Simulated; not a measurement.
**Structure search: one Hf4N candidate**

Computed with DFT PBE, scalar-relativistic, plane waves, PAW. Cutoff 420 eV, Gaussian smearing, Γ-centred meshes. Cell and atoms relax first on a coarse mesh, the cell is then made exact in the group found at 0.06 to 0.08 Å, and last on a converged mesh; the steps can't lower the symmetry of their start. No spin polarisation.

The guess for Hf4N was proposed by analogy with related compounds (P2/m, No. 10). Its size is a guess.

```
Hf N
1.0
     4.95000    0.00000    0.00000
     0.00000    3.14000    0.00000
     0.00000    0.00000    5.44000
Hf N
4 1
Direct
  0.25000 0.50000 0.83333
  0.75000 0.50000 0.16667
  0.75000 0.00000 0.66667
  0.25000 0.00000 0.33333
  0.00000 0.00000 0.00000
```

The zero of energy is the elements' standard structures at the same level (N₂ as a molecule); no fitted shifts are applied.

Task: Where does the relaxation end?

Result: The symmetry stays P2/m (No. 10). The volume per atom grows by 10.3 %, from 16.9 to 18.7 Å³. The shortest distance goes from 2.20 Å (Hf–N) to 2.23 Å (Hf–N). The end is written in a standard setting, so origin, axes and order of atoms can differ from the start's. Conventional cell: a = 5.149 Å, b = 3.221 Å, c = 5.626 Å, β = 90.2°. Around Hf on its first site lie 2 N at 2.23 Å and 12 Hf at 3.09–3.30 Å; around Hf on its second site lie 1 N at 2.28 Å and 12 Hf at 3.16–3.30 Å; around N lie 6 Hf at 2.23–2.28 Å.

```cif
data_structure
_symmetry_space_group_name_H-M 'P2/m'
_symmetry_Int_Tables_number 10
_cell_length_a 5.1488
_cell_length_b 3.2212
_cell_length_c 5.6256
_cell_angle_alpha 90.000
_cell_angle_beta 90.198
_cell_angle_gamma 90.000
_cell_volume 93.30
loop_
_atom_site_label
_atom_site_type_symbol
_atom_site_symmetry_multiplicity
_atom_site_Wyckoff_symbol
_atom_site_fract_x
_atom_site_fract_y
_atom_site_fract_z
_atom_site_occupancy
Hf1 Hf 2 n 0.24572 0.50000 0.15874 1
Hf2 Hf 2 m 0.74302 0.00000 0.32897 1
N1 N 1 a 0.00000 0.00000 0.00000 1
```

Task: How does it come out in energy, and is it a metal?

Result: The energy over the elements is −0.73 eV/atom. The gap on the 6×10×6 mesh of the 5-atom cell is 0 eV (a metal).

Whether it is stable depends on the other phases of the system, which aren't compared here.

The last run used Gaussian smearing of 0.10 eV. Spin–orbit coupling, which can matter for Hf, is left out. A later test with randomly moved atoms came back to the same energy, though modes that don't fit the test's cell weren't probed.

Of two of the runs behind this (PBE cell relaxation; inputs of 5 atoms), the shorter took 11 s of wall time and the longer 1.7 min, on one thread of AMD EPYC 9R45 (Zen 5). Launch command: `dft run input.yaml --threads 1 --pin off --max-ram 2560MiB --backend cpu --events-out ev --progress --plain --runs-dir out`. The hosts were shared, so the times are rough. The program was a development build.
